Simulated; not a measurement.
A relaxed cell of TeO2 is given with its symmetry left out. The cell was found from a structure generator's guess, not taken from experiment.

Computed with DFT PBE, scalar-relativistic, plane waves, PAW. Cutoff 420 eV, Γ-centred mesh, Gaussian smearing, no spin polarisation.

```yaml
crystal:
  lattice:
    - [-1.85890, 1.85890, 3.14402]
    - [1.85890, -1.85890, 3.14402]
    - [1.85890, 1.85890, -3.14402]
  atoms:
    - { symbol: Te, position: [0.98449, 0.98449, 0.00000] }
    - { symbol: O, position: [0.34355, 0.84355, 0.50000] }
    - { symbol: O, position: [0.84355, 0.34355, 0.50000] }
```

Formation energies are uncorrected and refer to the elements' standard structures at the same level (O₂ as a molecule).

Task: What space group does it have?

Result: I4mm (No. 107). Conventional cell: a = 3.718 Å, c = 6.288 Å. Around Te lie 4 O at 2.06 Å; O has 2 Te at 2.06 Å.

Task: What is its formation energy per atom?

Result: −0.719 eV/atom. Whether it is stable depends on the other phases of the system, which aren't compared here.

Task: Is it a metal?

Result: No, the gap on the 10×10×10 mesh is 0.69 eV.

The last run used a 10×10×10 mesh for its 3-atom cell and Gaussian smearing of 0.02 eV. Weakly bound directions are ill-defined at this level, which has no dispersion term. Spin–orbit coupling, which can matter for Te, is left out. Kohn–Sham gaps at this level usually fall short of measured ones. The missing spin–orbit coupling can work the other way here. The reference form of Te is held partly by dispersion forces, which this level lacks. A structure relaxed within its symmetry needn't be a true minimum.

Wall time of the runs with 3 atoms in the input, where recorded: PBE single point, 0.79 s; PBE cell relaxation (2 runs), 6.8 to 16 s each. They ran on one thread of AMD EPYC 9R45 (Zen 5). Launch command: `dft run input.yaml --threads 1 --pin off --max-ram 2560MiB --backend cpu --events-out ev --progress --plain --runs-dir out`. The times give a sense of scale, and aren't a controlled comparison. The hosts were shared, and the program was a development build.
